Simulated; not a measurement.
**LaH2 (Fm-3m): comparison of functionals at one structure**

How far apart do the functionals lie for LaH2 (Fm-3m) at one structure? Aim: a comparison of functionals at one structure, for LaH2 (Fm-3m), run from a script.

All numbers are computed with an electronic-structure code through its Python package. The levels of theory stand in the script.

**1. The structure**

Symmetry: Fm-3m, No. 225, cubic system. The conventional cell has a = 5.667 Å, b = 5.667 Å, c = 5.667 Å, α = 90.00°, β = 90.00°, γ = 90.00°. La (site symmetry m-3m) has 8 H at 2.45 Å as nearest neighbours. H (site symmetry -43m) has 4 La at 2.45 Å as nearest neighbours.

No structure file is read: the coordinates are typed or built in the script.

**2. The script**

xc.py

```python
"""Functional comparison for LaH2 (totals differ with the potentials too)."""

import csv

import dft

system = (
    dft.Lattice.fcc(5.667)
    .space_group(225)
    .atom("La", [0.0, 0.0, 0.0])
    .atom("H", [0.25, 0.75, 0.75])
    .primitive()
)

job = (
    system.calculation()
    .basis(630)
    .kpoints(6)
    .occupations("Fermi-Dirac", width=100 * dft.meV)
    .mixing("broyden", ndim=8, beta=0.6)
    .stress()
)

rows = []
for value in ["r2scan", "revpbe", "pbe", "pbesol"]:
    rep = job.functional(value).run().report
    rows.append((value, rep["free_energy_ev"] / len(rep["lattice"]["sites"]), rep["n_iterations"], sum(rep["stress_gpa"][i][i] for i in range(3)) / 3, rep["n_kpoints"]))

with open("xc.csv", "w", newline="") as handle:
    writer = csv.writer(handle)
    writer.writerow(["functional", "F/atom (eV)", "iterations", "P (GPa)", "k-points"])
    writer.writerows([round(v, 5) if isinstance(v, float) else v for v in row] for row in rows)
print(open("xc.csv").read())
```

**3. What the engine is handed**

The package turns the script's settings into the engine's input (first run):

```yaml
crystal:
  lattice:
    bravais: fcc
    a: 5.667
  space_group: 225
  atoms:
    - { symbol: La, position: [0.0, 0.0, 0.0] }
    - { symbol: H, position: [0.25, 0.75, 0.75] }
  reduce_to_primitive: true
basis:
  ecutwfc: 630.0
kpoints:
  mp_grid:
    grid: [6, 6, 6]
hamiltonian:
  xc: r2scan
scf:
  mixing:
    algorithm: broyden
    beta: 0.6
    ndim: 8
  occupations:
    method: fermi_dirac
    width: 0.1
output:
  stress: true
```

**4. Running it**

Run with:

```
> python xc.py
```

The log of the run:

```text
functional,F/atom (eV),iterations,P (GPa),k-points
r2scan,-2099.60038,6,-0.01903,16
revpbe,-2096.90111,5,0.87499,16
pbe,-2094.58233,5,-0.17442,16
pbesol,-2064.84092,5,-2.36007,16
```

Wall time 6.2 s (1 thread, shared host).

**5. Inputs of later runs**

The engine's inputs for the other runs:

Run 2, against run 1:

```diff
@@ -16 +16 @@
-  xc: r2scan
+  xc: revpbe
```

Run 3, against run 1:

```diff
@@ -16 +16 @@
-  xc: r2scan
+  xc: pbe
```

Run 4, against run 1:

```diff
@@ -16 +16 @@
-  xc: r2scan
+  xc: pbesol
```

Lines on the test bed's own set-up are left out of the output.

**6. Run by run**

The 4 runs, in the order started:

```csv
run,functional,energy (eV/atom),pressure (GPa),SCF cycles,CPU time (s)
1,r2scan,-2099.6004,-0.02,6,2.5
2,revpbe,-2096.9011,0.87,5,0.87
3,pbe,-2094.5823,-0.17,5,0.86
4,pbesol,-2064.8409,-2.36,5,0.91
```

Energies are free energies F = E - TS of the smeared occupations. Totals under unlike functionals or potentials can't be compared directly.

**7. Results**

| quantity | value |
| --- | --- |
| runs compared | 4 |
| pressure at this cell | -2.4 (pbesol) to 0.9 GPa (revpbe) |

**Reading.** From lowest to highest: PBEsol (-2.4 GPa), PBE (-0.2 GPa), r2SCAN (0.0 GPa) and revPBE (0.9 GPa). At a fixed cell a lower pressure usually means a smaller equilibrium volume, so PBEsol prefers the smallest cell and revPBE the largest. What to keep in mind:
- For a metal this k-point mesh is coarse: on a finer one energies can move by several to tens of meV an atom and pressures by half a GPa or more, differences at one mesh by less.
- Pressure is positive in compression.
- Total energies of different functionals can't be compared; pressures, moments and gaps at this one structure can.
